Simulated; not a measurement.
Cu started on a Ti site next to Cu started on a Ti site in rutile TiO2, 72 atoms, charge 0

All numbers come from an electronic-structure code (PAW, plane waves, no spin–orbit coupling) at the single k point (¼, ¼, ¼) without its symmetry partners. The atoms were relaxed with PBEsol in a fixed cell; other functionals are single points on those atoms unless said otherwise. The valence top and gap of the host come from its small cell on a dense mesh, with the band extrema sought between the mesh points, lined up by the mean potential, PBEsol gap 1.87 eV, r²SCAN gap 2.24 eV.

Relaxed structure:

```
Ti Cu O
1.0
     9.18283    0.00000    0.00000
     0.00000    9.18283    0.00000
     0.00000    0.00000    8.81661
Ti Cu O
22 2 48
Direct
  0.00023 0.00145 0.00101
  0.99895 0.99965 0.33193
  0.00284 0.99643 0.66697
  0.99998 0.50045 0.00006
  0.99895 0.50042 0.33289
  0.00013 0.50013 0.66645
  0.50010 0.00039 0.00043
  0.49892 0.00063 0.33315
  0.49991 0.99987 0.66681
  0.50348 0.49595 0.66616
  0.25399 0.25533 0.16655
  0.24885 0.24969 0.49871
  0.25041 0.25039 0.83384
  0.25328 0.74666 0.16665
  0.25376 0.74601 0.49909
  0.25472 0.74569 0.83410
  0.74456 0.25546 0.16672
  0.75053 0.24925 0.49925
  0.74993 0.25038 0.83412
  0.74530 0.74651 0.16678
  0.74884 0.74987 0.49949
  0.75016 0.75019 0.83475
  0.49977 0.50055 0.99917
  0.49956 0.50033 0.33413
  0.15201 0.15248 0.99985
  0.15206 0.15235 0.33374
  0.15158 0.15163 0.66686
  0.15368 0.65078 0.00042
  0.15364 0.65062 0.33275
  0.15386 0.65050 0.66656
  0.65042 0.15407 0.00050
  0.65008 0.15423 0.33278
  0.65047 0.15417 0.66665
  0.65347 0.65423 0.99960
  0.65351 0.65400 0.33402
  0.65241 0.65221 0.66657
  0.34625 0.34665 0.99921
  0.34587 0.34649 0.33379
  0.34783 0.34760 0.66669
  0.34967 0.84634 0.00034
  0.34931 0.84653 0.33269
  0.34962 0.84630 0.66637
  0.84594 0.35003 0.00041
  0.84622 0.34960 0.33275
  0.84604 0.34960 0.66646
  0.84769 0.84805 0.99949
  0.84775 0.84808 0.33348
  0.84841 0.84852 0.66649
  0.09562 0.40147 0.16661
  0.09649 0.40167 0.50029
  0.09651 0.40174 0.83317
  0.09840 0.90173 0.16656
  0.09843 0.90168 0.49976
  0.09838 0.90176 0.83346
  0.59567 0.40469 0.16685
  0.59778 0.40143 0.49979
  0.59868 0.40227 0.83338
  0.59870 0.90455 0.16680
  0.59842 0.90369 0.50010
  0.59845 0.90361 0.83301
  0.40093 0.09618 0.16655
  0.40135 0.09682 0.50036
  0.40141 0.09673 0.83318
  0.40412 0.59584 0.16686
  0.40151 0.59800 0.50098
  0.40214 0.59876 0.83219
  0.90157 0.09854 0.16662
  0.90134 0.09863 0.49974
  0.90145 0.09872 0.83336
  0.90394 0.59914 0.16666
  0.90331 0.59872 0.50017
  0.90328 0.59870 0.83300
```

Chemical potentials μ are those of reference phases of the elements at zero temperature by the same functional (the usual solids, diamond for C, grey Sn, and the molecules H2, N2, O2, F2, Cl2, Br2 and S8).

```tsv
functional	E(defect) − E(host) − Σ nμ + q·E_VBM (eV)	monopole (eV)	alignment (eV)	formation energy at E_F = VBM (eV)	moment (μB)	wall time, shared host
PBEsol	19.05	0.00	0.00	19.05	4.0	10 s on NVIDIA GB200 (relaxation)
```

**Question.** Estimate the formation energy and moment that r²SCAN gives on these atoms.

**Answer.** 19.75 eV at E_F = VBM, moment 4.0 μB.

r²SCAN one-electron levels near the gap (the ten most localised at most), from the host's valence top:

| level (eV) | spin | filling | atoms sharing it | element of the atom with most weight |
| --- | --- | --- | --- | --- |
| -0.05 | up | 0.00 | 13.6 | O |
| 0.62 | down | 0.00 | 8.7 | Cu |
| 0.76 | down | 0.00 | 7.3 | Cu |
| 0.82 | down | 0.00 | 7.7 | Cu |
| 1.06 | down | 0.00 | 8.4 | Cu |
| 2.39 | up | 0.00 | 15.4 | Ti |
| 2.39 | down | 0.00 | 16.2 | Ti |
| 2.39 | down | 0.00 | 20.6 | Ti |
| 2.40 | up | 0.00 | 19.6 | Ti |
| 2.46 | down | 0.00 | 21.3 | Ti |

The charge may sit partly in a band of the host, at the cell's one k point and not at the band edge; then the formation energy is too high and the charge correction doesn't apply as it stands.

PBEsol tends to spread a hole over several anions where a hybrid would trap it on one, and single points on PBEsol atoms lack that distortion.

All elements are taken at their own reference at once; growth conditions shift these energies, within the limits that competing phases set.

One k point and a cell of this size can leave errors of several tenths of an eV in such numbers.
